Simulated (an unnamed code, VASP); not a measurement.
**Two plane-wave programs on SnSe2**

```
Sn Se
1.0
     3.76760    0.00000    0.00000
    -1.88380    3.26284    0.00000
     0.00000    0.00000    6.02816
Sn Se
1 2
Cartesian
  0.0000 0.0000 0.0000
  0.0000 2.1752 1.5070
  1.8838 1.0876 4.5211
```

Alike in both runs: task relaxation of cell and atoms; functional PBE; k mesh 11 × 11 × 6; occupations fermi-dirac, width 0.05 eV; no spin polarisation.

|  | VASP | unnamed code |
| --- | --- | --- |
| version | VASP 6.6.1 | unnamed code |
| potentials or method | VASP PAW PBE potentials, release 64 (Sn_d, Se) | PAW with the unnamed code's default frozen-core files, scalar-relativistic |
| plane-wave cutoff (eV) | 600 | 420 |
| valence electrons in the cell | 26 | 46 |

```csv
,VASP,unnamed code,unnamed code less VASP
relaxed volume (Å³/atom),29.99,30.26,+0.275
relaxed cell length with the largest relative difference (Å),6.923,6.994,+0.0704
energy change over the relaxation (meV/atom),-85,-84,+1.3
```

The two sets of potentials don't hold the same shells in valence.

Caveats: the volume moved by over 15 %; this functional lacks dispersion, which binds the layers, so the pressure and a relaxed spacing across them are unreliable, and here the layers came unbound. A k mesh can miss the band edges.

Cost of the runs:

- unnamed code: 69 s of wall time on 1 thread (processor not recorded), started by `dft run input.yaml --threads 1 --pin off --max-ram 3072MiB --backend cpu --events-out ev --progress --plain --runs-dir out`.

Each time is that of a single run on a shared host, so it is rough. The unnamed code's time covers its whole relaxation, of 14 steps. The unnamed code was a development build. These times show the scale of the cost.
